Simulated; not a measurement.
A crystal relaxed with r2SCAN in a plane-wave code has space group Cm (No. 8) and a = 13.526 Å, b = 4.094 Å, c = 7.101 Å, β = 100.0°.

```tsv
atom	site	x	y	z
P	2a	0.4983	0.5000	0.9892
Xx	2a	0.0016	0.5000	0.5052
P	2a	0.2536	0.0000	0.7611
Xx	2a	0.2471	0.5000	0.2429
Ga	2a	0.0504	0.5000	0.1611
Ga	2a	0.0744	0.0000	0.7103
Ga	2a	0.3197	0.5000	0.9196
Ga	2a	0.3048	0.0000	0.4605
```

The r2SCAN gap is indirect, 0.69 eV (Γ to Y₂), below the direct gap of 0.73 eV at Γ. The lowest empty level at Γ lies only 35 meV higher, so the place of the conduction bottom isn't settled. The HSE06 gap is indirect, 1.08 eV (Γ to Y₂), below the direct gap of 1.12 eV at Γ. With PBE the gap is 0.36 eV and direct, at Γ. Meshes: r2SCAN 6×6×4, HSE06 4×4×2, PBE 6×6×4.

Problem. Which element is Xx?
A. Nb
B. Sb
C. V
D. Bi

Solution. B. Xx is Sb: Ga₂SbP, ordered on the zincblende lattice (Cm) with 8 atoms a cell. Around P lie 4 Ga at 2.38–2.42 Å; around Sb lie 4 Ga at 2.60–2.64 Å; around P lie 4 Ga at 2.36–2.43 Å; around Sb lie 4 Ga at 2.60–2.65 Å; around Ga lie 2 P at 2.42 Å and 2 Sb at 2.62–2.64 Å; around Ga lie 2 P at 2.39 Å and 2 Sb at 2.60 Å; around Ga lie 3 P at 2.38–2.43 Å and 1 Sb at 2.65 Å; around Ga lie 1 P at 2.36 Å and 3 Sb at 2.60–2.63 Å.

Note: simulated data, non-magnetic, for a generated structure that need not be the stable one.

No spin-orbit coupling is included; it can move band edges with weight on the heavy atoms by tenths of an eV.

The meshes of the hybrids are coarse, so their gaps aren't converged to the digits shown.

Run times: 6 timed runs behind this (inputs of 8 atoms) needed 28 s to 3.7 min of wall time each (median 2 min), on 4 threads of Arm Neoverse V1. Of these: PBE band structure, 28 s; r2SCAN single point, 34 s; PBE relaxation, 77 s; r2SCAN relaxation, 2.7 min; HSE06 single point, 3.7 min. The times give a sense of scale, and aren't a controlled comparison. The hosts were shared, and the program was a development build.
